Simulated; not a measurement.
## Elastic constants of Be3NF3: input and output

All numbers below come from DFT PBE, scalar-relativistic, plane waves, PAW.

It can be run as:
```bash
dft run input.yaml --threads 1 --pin off --backend cpu --events-out ev --progress --plain --runs-dir out  # memory cap (--max-ram) not shown
```

Input (bare energies are in eV):
```yaml
crystal:
  lattice:
    - [3.6787597217, 0.0, 0.0]
    - [0.0, 3.6787597217, 0.0]
    - [0.0, 0.0, 3.6787597217]
  atoms:
    - { symbol: Be, position: [0.0, 0.5, 0.5] }
    - { symbol: Be, position: [0.5, 0.0, 0.5] }
    - { symbol: Be, position: [0.5, 0.5, 0.0] }
    - { symbol: "N", position: [0.5, 0.5, 0.5] }
    - { symbol: F, position: [0.5, 0.0, 0.0] }
    - { symbol: F, position: [0.0, 0.5, 0.0] }
    - { symbol: F, position: [0.0, 0.0, 0.5] }
basis:
  ecutwfc: 420
kpoints:
  mp_grid: { grid: [6, 6, 6] }
hamiltonian:
  xc: pbe
scf:
  occupations: { method: fixed }
output:
  forces: true
  stress: true
  eigenvalues: true
elastic:
  mode: clamped_ion
  stencil: two_point
```

From the output:
```
--- Elastic constants: 2 strain directions × 2 members + reference (group order 48) ---
  dense FFT box of the reference and of every strained cell: 25×25×25
  strains applied: 11, 23; error gains: componentwise 1.00 (the most a stress slope's error grows in a printed constant), spectral 1.73 (1 for all six strains in a standard setting)
  C = ∂σ_k/∂η_j (tension-positive GPa; Voigt order 11 22 33 23 13 12):
       225.048    149.222    149.222     -0.000     -0.000     -0.000
       149.222    225.048    149.222     -0.000     -0.000     -0.000
       149.222    149.222    225.048     -0.000     -0.000     -0.000
         0.000     -0.000     -0.000    186.392      0.000      0.000
         0.000      0.000     -0.000     -0.000    186.392      0.000
         0.000     -0.000      0.000      0.000      0.000    186.392
  reference stress σ⁰ (GPa):     -0.010     -0.010     -0.010     -0.000     -0.000     -0.000
  C* (energy form; C + prestress term) asymmetry max|C*_kj − C*_jk| = 5.684e-14 GPa — a small one proves nothing (zero by symmetry where the batch's group is 432, −43m or m−3m); a large one is finite-difference/SCF noise where every solve ...
  moduli (Voigt/Reuss/Hill, GPa): K = 174.50/174.50/174.50   G = 127.00/72.62/99.81   E = 251.49   ν = 0.260
  mechanically stable: yes (min eigenvalue of sym C = 75.83 GPa)
  strain η (Voigt 11):  stress-route row diagonal C_11 = 225.05 GPa, energy-path curvature d²(F+E_count+ΔE)/dδ²/Ω₀ = 230.50 GPa
         δ    σ_11 (GPa) F (eV) n_scf n_hpsi n_pw
    -2.000e-3      -0.4672       -3093.2986706      10   17957    992
     2.000e-3       0.4330       -3093.2988897       8   16132    992
  strain η (Voigt 23):  stress-route row diagonal C_44 = 186.39 GPa, energy-path curvature d²(F+E_count+ΔE)/dδ²/Ω₀ = 194.68 GPa
         δ    σ_23 (GPa) F (eV) n_scf n_hpsi n_pw
    -2.000e-3      -0.3728       -3093.2987915       9   22998    992
     2.000e-3       0.3728       -3093.2987915       8   20857    992
```

The cell was built by swapping an element in a database structure (itself possibly hypothetical) and relaxing; it need not be the stable form of this composition.

Every atom sits on an inversion centre, so no strain shifts the atoms against each other, and clamped-ion and relaxed constants are the same.

Timing: the PBE elastic-constant run behind this (7 atoms in its input) took 7.3 s of wall time on one thread (processor not recorded). The program was a development build.
